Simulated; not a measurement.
Level of theory: DFT PBE, scalar-relativistic, plane waves, PAW. All cells share a 420 eV cutoff and Γ-centred k meshes spaced about 0.3 Å⁻¹ or finer (0.25 for metals, 2π included). No spin polarisation.

These are static total energies at zero pressure.

Two relaxed structures of LaHfO:

A.

Space group P-3m1 (No. 164). a = 3.380 Å, b = 3.380 Å, c = 12.073 Å, α = 90.00°, β = 90.00°, γ = 120.00°
```csv
atom,site,symmetry,x,y,z
La,2d,3m.,0.6667,0.3333,0.8420
Hf,2d,3m.,0.3333,0.6667,0.6014
O,2c,3m.,0.0000,0.0000,0.6977
```

B.

Space group P4/mmm (No. 123). a = 3.720 Å, b = 3.720 Å, c = 4.300 Å, α = 90.00°, β = 90.00°, γ = 90.00°
| atom | site | symmetry | x | y | z |
| --- | --- | --- | --- | --- | --- |
| La | 1d | 4/mmm | 0.5000 | 0.5000 | 0.5000 |
| Hf | 1a | 4/mmm | 0.0000 | 0.0000 | 0.0000 |
| O | 1b | 4/mmm | 0.0000 | 0.0000 | 0.5000 |

Problem. Which form is favoured at zero pressure, and by what margin per atom?

Solution. B is lower, by 172 meV/atom. A has space group P-3m1 (No. 164), 19.9 Å³/atom and no gap on its mesh; B has space group P4/mmm (No. 123), 19.8 Å³/atom and no gap. Counting O atoms around Hf and La (those within 1.25 times the shortest such distance or 1.15 times the sum of covalent radii, 1.27 where that leaves under three), A has La 3, Hf 3 and B has La 4, Hf 2. In A, around La lie 3 O at 2.62 Å, 6 La at 3.38 Å, 3 Hf at 3.50 Å, 3 O at 4.27 Å and 3 La at 4.28 Å; Hf has 3 O at 2.27 Å, 3 Hf at 3.13 Å, 6 Hf at 3.38 Å and 3 La at 3.50 Å; around O lie 3 Hf at 2.27 Å and 3 La at 2.62 Å. In B, La has 4 O at 2.63 Å, 8 Hf at 3.40 Å, 4 La at 3.72 Å and 2 La at 4.30 Å; Hf is surrounded by 2 O at 2.15 Å, 8 La at 3.40 Å and 4 Hf at 3.72 Å; around O lie 2 Hf at 2.15 Å and 4 La at 2.63 Å. Both come from trial cells of a structure search, whose lowest cell (Cmmm, 19.8 Å³/atom) lies 11 meV/atom below the lower of the two.

These runs have no spin–orbit coupling, which can matter for Hf. In P4/mmm an odd number of electrons in the primitive cell allows no gap without spin; a larger cell or a magnetic state could open one. A magnetic state wasn't ruled out in cells without spin, among them P4/mmm. B has imaginary phonons (to 50i cm⁻¹), so it is a saddle point at this level. A kick in its own cell came back all the same. Other cells relaxed within their symmetry can be saddle points. Some candidate types were left out of the draw beforehand, so a known form may be missing.

Wall time of the runs, where recorded: PBE cell relaxation (3 runs, 3 to 6 atoms), 27 s to 3.5 min each on 1 to 4 threads; PBE phonon run, 5.9 min on 3 threads. They ran on Intel Xeon Platinum 8259CL (Skylake/Cascade Lake). Launch command of the longest: `dft run input.yaml --threads 3 --pin off --max-ram 7680MiB --backend cpu --events-out ev --progress --plain --runs-dir out`. The times give a sense of scale, and aren't a controlled comparison. The hosts were shared, and the program was a development build.
